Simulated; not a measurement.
CuO:

```
Cu O
1.0
     2.55255    0.00000    0.00000
     0.00000    2.55255    0.00000
     0.00000    0.00000    2.55255
Cu O
1 1
Direct
  0.00000 0.00000 0.00000
  0.50000 0.50000 0.50000
```

Measurements of this composition are mostly on another form, of space group No. 15.

```yaml
Program: an electronic-structure code
Task: relaxation of cell and atoms
Functional: PBE
Potentials_or_basis: built-in PAW
Cutoff: "420 eV (not typed: the program's choice for these potentials)"
k_mesh: 10 × 10 × 10
Occupations: fermi-dirac, width 0.05 eV
Spin: no spin polarisation
Hubbard_terms: Cu d U = 8 eV
```

At the start: volume 8.32 Å³/atom.

Task: How do energy, volume and symmetry change on relaxing?

Result: It ends after 9 steps and the volume is 9.59 Å³/atom (+15.3 %); space group Pm-3m (No. 221, to 0.05 Å).

The path:
```
step  energy change (eV)  largest force (eV/Å)  volume (Å³)
   1              0.0000                0.0000        16.63
   2             -0.1198                0.0000        17.61
   3             -0.1691                0.0000        18.73
   4             -0.1696                0.0000        19.00
   5             -0.1697                0.0000        18.99
   6             -0.1906                0.0000        18.99
   7             -0.1907                0.0000        19.14
   8             -0.1905                0.0000        19.18
   9             -0.1914                0.0000        19.18
```

Final structure:
```
Cu O
1.0
     2.67680    0.00000    0.00000
     0.00000    2.67680    0.00000
     0.00000    0.00000    2.67680
Cu O
1 1
Direct
  0.00000 0.00000 0.00000
  0.50000 0.50000 0.50000
```

Caveat: the volume moved by over 15 %; the plane-wave basis is chosen anew once the cell has moved, so the energies of steps on either side of that aren't comparable; the pressure holds a Pulay correction of +0.7 GPa for the finite cutoff; an odd number of electrons without spin polarisation forces a metal; a magnetic or distorted state may lie lower; the run has no spin polarisation; U without spin polarisation on a metal has little footing.

Time and hardware: the PBE+U cell relaxation behind this (2 atoms in its input) took 7.5 s (wall time) on 2 threads of Arm Neoverse V2, with a peak memory of 0.3 GiB. Command: `dft run input.yaml --threads 2 --pin off --max-ram 5632MiB --backend cpu --events-out ev --progress --plain --runs-dir out`. The host was shared with other jobs. The program was a development build.
